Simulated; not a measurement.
**Two states of Gd$_{2}$Mo$_{2}$C$_{3}$**

```yaml
crystal:
  lattice:
    - [0.02422, 3.40570, -0.01323]
    - [6.02970, -1.66004, 0.01495]
    - [2.29228, 0.03715, -5.28238]
  atoms:
    - { symbol: Gd, position: [0.37578, 0.77899, 0.82770] }
    - { symbol: Gd, position: [0.58675, 0.20941, 0.18654] }
    - { symbol: Mo, position: [0.15388, 0.32094, 0.66890] }
    - { symbol: Mo, position: [0.82980, 0.69382, 0.32340] }
    - { symbol: C, position: [0.25654, 0.49688, 0.25444] }
    - { symbol: C, position: [0.80155, 0.50773, 0.72508] }
    - { symbol: C, position: [0.97072, 0.98401, 0.03433] }
```

Method: PBE; PAW, plane waves to 420 eV, 6×3×4 Γ-centred mesh, fermi-dirac occupations (width 0.1 eV), atoms fixed.

State A: Gd1 up, Gd2 up (collinear spin). State B: Gd1 up, Gd2 down (collinear spin).

Problem. Which state is lower, and how do they differ?

Solution. State A is lower by 1.3 meV an atom at zero smearing. So small a gap isn't resolved on this mesh where a state is a metal.

```csv
state,free energy (meV/atom),largest moment in a small sphere (μB),net moment (μB/cell),gap on mesh (eV),pressure (GPa),largest force (eV/Å)
A,0.0,6.86,13.97,metal,-2.1,3.04
B,1.3,6.86,0.04,metal,-2.1,3.05
```

Origin: a strained cell with displaced atoms, so it need not be a known compound. Caveats: the k mesh is coarse if the cell is a metal; atoms or cell far from equilibrium; f shells without a U or exact exchange are poorly placed.

Of two timed runs behind this (inputs of 7 atoms), the shorter took 95 s of wall time and the longer 98 s, on one thread (processor not recorded). The program was a development build.
